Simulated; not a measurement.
**Structures of YZr3: which is lowest?**

Plane-wave DFT with scalar-relativistic PAW potentials, cutoff 420 eV, Γ-centred meshes chosen by cell and gap, Gaussian smearing with energies taken to zero width. Every cell was relaxed (cell and atoms) in a run of its own, within the symmetry of its start. Functional: PBE.

Relaxed structures (starts from databases or built by putting these elements on another compound's sites):
A. Pm-3n, 8 atoms in the computed cell, a = 5.817 Å; sites (symmetry × multiplicity) Y m-3. × 2, Zr -4m.2 × 6; start: built
B. P6_3/mmc, 8 atoms in the computed cell, a = 6.670 Å, c = 5.236 Å; sites (symmetry × multiplicity) Y -6m2 × 2, Zr mm2 × 6; start: built

Task: Rank them by energy. Could pressure change the order?

Result:
| structure | group | E − E(lowest) (meV/atom) | V (Å³/atom) | gap on mesh (eV) |
| --- | --- | --- | --- | --- |
| B | P6_3/mmc | 0.0 | 25.21 | 0.00 |
| A | Pm-3n | 229 | 24.60 | 0.00 |

B is lowest, 229 meV/atom under A. The two lowest differ in volume by under 3 %, too little for a first-order estimate of what pressure does to that pair (other pairs aren't weighed here); with rigid cells even 3 % in favour of the higher one would need about 48 GPa. Other structures may lie lower than all of these, and vibrations aren't counted.

Time and hardware: of two timed runs behind this (PBE cell relaxation; inputs of 8 atoms), the shorter needed 94 s of wall time and the longer 1.9 min, on one thread of Arm Neoverse V1. Launch command: `dft run input.yaml --threads 1 --pin off --max-ram 2560MiB --backend cpu --events-out ev --progress --plain --runs-dir out`. The hosts were shared with other jobs. The program was a development build.
